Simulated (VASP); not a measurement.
## CsI (strained rocksalt): one r²SCAN single-point calculation in two programs

```xyz
2
Lattice="0.0000 3.9127 3.9127 3.9127 0.0000 3.9127 3.9127 3.9127 0.0000" Properties=species:S:1:pos:R:3 pbc="T T T"
Cs    0.0000    0.0000    0.0000
I     3.9127    3.9127    3.9127
```

Each program uses its own PAW datasets. VASP's cell holds 16 valence electrons and the unnamed code's 26. The unnamed code's stress includes a Pulay correction; VASP's doesn't.

Cutoffs: 520 eV in VASP, 500 eV in the unnamed code. k meshes: 6×6×6 and 6×6×6.

```json
{"": "gap between bands v and c", "VASP": "4.43 eV", "unnamed code": "4.45 eV"}
{"": "least direct gap", "VASP": "4.43 eV", "unnamed code": "4.45 eV"}
{"": "pressure", "VASP": "-0.1 GPa", "unnamed code": "-0.1 GPa"}
```

Band v is the last that the valence electrons fill when counted band by band, and c is the next. Levels in eV from the top of v, the unnamed code:

```tsv
point	v−1	v	c	c+1
Γ	0.00	0.00	4.45	6.18
X	-0.10	-0.10	4.88	6.59
K	-0.26	-0.21	5.51	7.12
L	-0.31	-0.31	6.25	6.80
W	-0.22	-0.22	6.12	6.12
```

VASP:

```json
{"point": "Γ", "v−1": "0.00", "v": "0.00", "c": "4.43", "c+1": "6.16"}
{"point": "X", "v−1": "-0.10", "v": "-0.10", "c": "4.87", "c+1": "6.57"}
{"point": "K", "v−1": "-0.27", "v": "-0.21", "c": "5.50", "c+1": "7.13"}
{"point": "L", "v−1": "-0.32", "v": "-0.32", "c": "6.25", "c+1": "6.79"}
{"point": "W", "v−1": "-0.22", "v": "-0.22", "c": "6.12", "c+1": "6.12"}
```

Run time: the r2SCAN single point behind this (2 atoms in its input) took 1.8 min (wall time) on one MPI rank of Intel Xeon Platinum 8488C. Command: `mpirun -np 1 vasp_std`. The host was shared, so the time is rough.
